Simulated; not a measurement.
This guess for Ga2As5 is about to be relaxed.

```yaml
crystal:
  lattice:
    - [3.90000, 0.00000, 0.00000]
    - [-1.95000, 3.37750, 0.00000]
    - [0.00000, 0.00000, 23.50000]
  atoms:
    - { symbol: Ga, position: [0.66667, 0.33333, 0.87230] }
    - { symbol: Ga, position: [0.00000, 0.00000, 0.72770] }
    - { symbol: Ga, position: [0.33333, 0.66667, 0.12770] }
    - { symbol: Ga, position: [0.00000, 0.00000, 0.27230] }
    - { symbol: As, position: [0.00000, 0.00000, 0.59790] }
    - { symbol: As, position: [0.33333, 0.66667, 0.54470] }
    - { symbol: As, position: [0.00000, 0.00000, 0.83190] }
    - { symbol: As, position: [0.33333, 0.66667, 0.68720] }
    - { symbol: As, position: [0.66667, 0.33333, 0.97660] }
    - { symbol: As, position: [0.00000, 0.00000, 0.16810] }
    - { symbol: As, position: [0.66667, 0.33333, 0.31280] }
    - { symbol: As, position: [0.33333, 0.66667, 0.02340] }
    - { symbol: As, position: [0.00000, 0.00000, 0.40210] }
    - { symbol: As, position: [0.66667, 0.33333, 0.45530] }
```

Level of theory: DFT PBE, scalar-relativistic, plane waves, PAW. Cutoff 420 eV, Gaussian smearing, Γ-centred meshes. Cell and atoms relax first on a coarse mesh, the cell is then made exact in the group found at 0.06 to 0.08 Å, and last on a converged mesh; the steps can't lower the symmetry of their start. No spin polarisation.

A guess keeps its type if space group and coordination stay and the shape of the cell changes little (axis ratios within about 15 %, angles within 6°); the volume may change.

Problem. Will the relaxed cell still be of the starting type?

Solution. It keeps its type. The symmetry stays P-3m1 (No. 164). The volume per atom grows by 10.4 %, from 22.1 to 24.4 Å³. The shortest distance goes from 2.44 Å (Ga–As) to 2.43 Å (Ga–As). The ratio c/a of the conventional cell changes by a factor of 1.06. Counting neighbours within 15 % of an atom's shortest distance, the start has As 3/4, Ga 4 and the end As 3/4, Ga 4.

The last run used a 12×12×2 mesh (in the run's order of axes) for its 14-atom cell and Gaussian smearing of 0.10 eV. Weakly bound directions are ill-defined at this level, which has no dispersion term. A structure relaxed within its symmetry needn't be a true minimum. Another cell of the same search, in P3m1, lies 57 meV/atom lower, so this cell isn't the stable form at this level.

In counts of neighbours, a slash parts the counts of unlike sites.

Run times: 3 of the runs behind this (PBE cell relaxation; inputs of 14 atoms) took 80 s to 20 min of wall time each, on one thread of AMD EPYC 7R43 (Zen 3). Launch command: `dft run input.yaml --threads 1 --pin off --max-ram 2560MiB --backend cpu --events-out ev --progress --plain --runs-dir out`. The hosts were shared with other jobs. The program was a development build.
